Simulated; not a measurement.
Method: DFT PBE, scalar-relativistic, plane waves, PAW. Settings: cutoff 420 eV, Γ-centred meshes spaced at most about 0.3 Å⁻¹, and about 0.25 Å⁻¹ or finer for metals (2π included), Gaussian smearing. No spin polarisation.

Each guess is relaxed in cell and atoms at zero pressure, on a coarse mesh first where it starts far from rest and then on a converged one. The steps can't lower the symmetry of the start, but it can rise. Energies are static (0 K, no zero-point motion).

Two unrelaxed guesses for TaAl4:

A.

```cif
data_structure
_symmetry_space_group_name_H-M 'Im-3m'
_symmetry_Int_Tables_number 229
_cell_length_a 5.4512
_cell_length_b 5.4512
_cell_length_c 5.4512
_cell_angle_alpha 90.000
_cell_angle_beta 90.000
_cell_angle_gamma 90.000
_cell_volume 161.99
loop_
_atom_site_label
_atom_site_type_symbol
_atom_site_symmetry_multiplicity
_atom_site_Wyckoff_symbol
_atom_site_fract_x
_atom_site_fract_y
_atom_site_fract_z
_atom_site_occupancy
Ta1 Ta 2 a 0.00000 0.00000 0.00000 1
Al1 Al 8 c 0.25000 0.25000 0.25000 1
```

B.

```cif
data_structure
_symmetry_space_group_name_H-M 'Pm-3m'
_symmetry_Int_Tables_number 221
_cell_length_a 4.4810
_cell_length_b 4.4810
_cell_length_c 4.4810
_cell_angle_alpha 90.000
_cell_angle_beta 90.000
_cell_angle_gamma 90.000
_cell_volume 89.98
loop_
_atom_site_label
_atom_site_type_symbol
_atom_site_symmetry_multiplicity
_atom_site_Wyckoff_symbol
_atom_site_fract_x
_atom_site_fract_y
_atom_site_fract_z
_atom_site_occupancy
Ta1 Ta 1 b 0.50000 0.50000 0.50000 1
Al1 Al 3 d 0.50000 0.00000 0.00000 1
Al2 Al 1 a 0.00000 0.00000 0.00000 1
```

Problem. Where do they end, and which end is lower?

Solution. A ends lower, by 0.95 eV/atom. A: Im-3m at 16.2 Å³/atom → Im-3m at 22.7 Å³/atom; B: Pm-3m at 18.0 Å³/atom → Pm-3m at 20.7 Å³/atom. Counting all near atoms (those within 1.25 times the shortest distance at each site; a plus sign parts nearer from farther groups; a slash parts the counts of unlike sites), the end of A has Ta 8, Al 2+6 and the end of B has Ta 12+8, Al 2/6. End of A. Conventional cell: a = 6.100 Å. Ta is surrounded by 8 Al at 2.64 Å; Al has 2 Ta at 2.64 Å and 6 Al at 3.05 Å. End of B. Conventional cell: a = 4.698 Å. Ta is surrounded by 12 Al at 3.32 Å; around Al on a site of symmetry 4/mmm lie 2 Al at 2.35 Å, 4 Ta at 3.32 Å and 8 Al at 3.32 Å; around Al on a site of symmetry m-3m lie 6 Al at 2.35 Å.

Cells without such a test can be saddle points. Shaken at random and relaxed again, the end of A falls into a cell with space group I4mm (No. 107), 9 meV/atom lower, so it is a saddle point or a shallow minimum. Neither end is the lowest form computed: that has Ta and Al ordered on fcc sites, space group R-3m (No. 166) and lies 0.30 eV/atom below the better end. Even the lowest of the cells shown lies +0.26 eV/atom against the elements. Spin–orbit coupling, which can matter for Ta, is left out. Some structure types and database cells were kept out of the candidates from the start, so a known form may be missing.
